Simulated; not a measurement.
Energy ranking of CaY3Os structures

Level of theory: DFT PBE, scalar-relativistic, plane waves, PAW. All cells share a 420 eV cutoff and Γ-centred k meshes spaced at most about 0.3 Å⁻¹ (about 0.25 or finer for metals, 2π included). No spin polarisation.

The zero of energy is the elements' standard structures at the same level; no fitted shifts are applied.

All energies are static (0 K, no zero-point motion). The comparison covers the computed candidates alone. Spin–orbit coupling, which can matter for Os, is left out.

Invented guesses were relaxed alike, and ends that match in structure were merged. ΔE counts from the first row. Coordination counts all near atoms (those within 1.25 times the shortest distance at each site; a plus sign parts nearer from farther groups; a slash parts the counts of unlike sites).

```csv
#,reached from,type and space group,atoms,Å³/atom,coordination,ΔE (meV/atom),gap on mesh (eV)
1,CeCrGe3 type (P6_3/mmc),P6_3/mmc (No. 194),10,31.7,"Ca 12+6, Y 2, Os 6+2",0,0.00
2,"TlGeCl3 type (Cm), changed on relaxing","antiperovskite, Pm-3m (No. 221)",5,32.8,"Ca 12+8, Y 2, Os 6",33,0.00
3,CeAl3Ag type (I4mm),I4mm (No. 107),5,31.4,"Ca 12, Y 1/2+4, Os 1+4",254,0.00
```

The lowest: Space group P6_3/mmc (No. 194), hexagonal, a = 7.708 Å, c = 6.161 Å. Ca is surrounded by 12 Y at 3.77–3.85 Å; Y has 2 Os at 2.74 Å, 4 Ca at 3.77–3.85 Å and 8 Y at 3.77–3.93 Å; around Os lie 6 Y at 2.74 Å and 2 Os at 3.08 Å. Its energy over the elements is −0.11 eV/atom. Whether it is stable depends on the other phases of the system, which aren't compared here. An observed structure of this formula, if there is one, may be missing.

```
Ca Y Os
1.0
     7.70839    0.00000    0.00000
    -3.85419    6.67566    0.00000
     0.00000    0.00000    6.16113
Ca Y Os
2 6 2
Direct
  0.66667 0.33333 0.25000
  0.33333 0.66667 0.75000
  0.17013 0.82987 0.25000
  0.82987 0.65974 0.75000
  0.17013 0.34026 0.25000
  0.82987 0.17013 0.75000
  0.34026 0.17013 0.75000
  0.65974 0.82987 0.25000
  0.00000 0.00000 0.50000
  0.00000 0.00000 0.00000
```

The second: Space group Pm-3m (No. 221), cubic, a = 5.473 Å. Ca is surrounded by 12 Y at 3.87 Å; Y has 2 Os at 2.74 Å, 4 Ca at 3.87 Å and 8 Y at 3.87 Å; Os has 6 Y at 2.74 Å. Counting all near atoms, the first has Ca 12+6, Y 2, Os 6+2 and the second has Ca 12+8, Y 2, Os 6. Cells relaxed within their symmetry can be saddle points.

```cif
data_structure
_symmetry_space_group_name_H-M 'Pm-3m'
_symmetry_Int_Tables_number 221
_cell_length_a 5.4730
_cell_length_b 5.4730
_cell_length_c 5.4730
_cell_angle_alpha 90.000
_cell_angle_beta 90.000
_cell_angle_gamma 90.000
_cell_volume 163.94
loop_
_atom_site_label
_atom_site_type_symbol
_atom_site_symmetry_multiplicity
_atom_site_Wyckoff_symbol
_atom_site_fract_x
_atom_site_fract_y
_atom_site_fract_z
_atom_site_occupancy
Ca1 Ca 1 b 0.50000 0.50000 0.50000 1
Y1 Y 3 d 0.50000 0.00000 0.00000 1
Os1 Os 1 a 0.00000 0.00000 0.00000 1
```

Some candidate types were left out of the draw beforehand, so a known form may be missing.
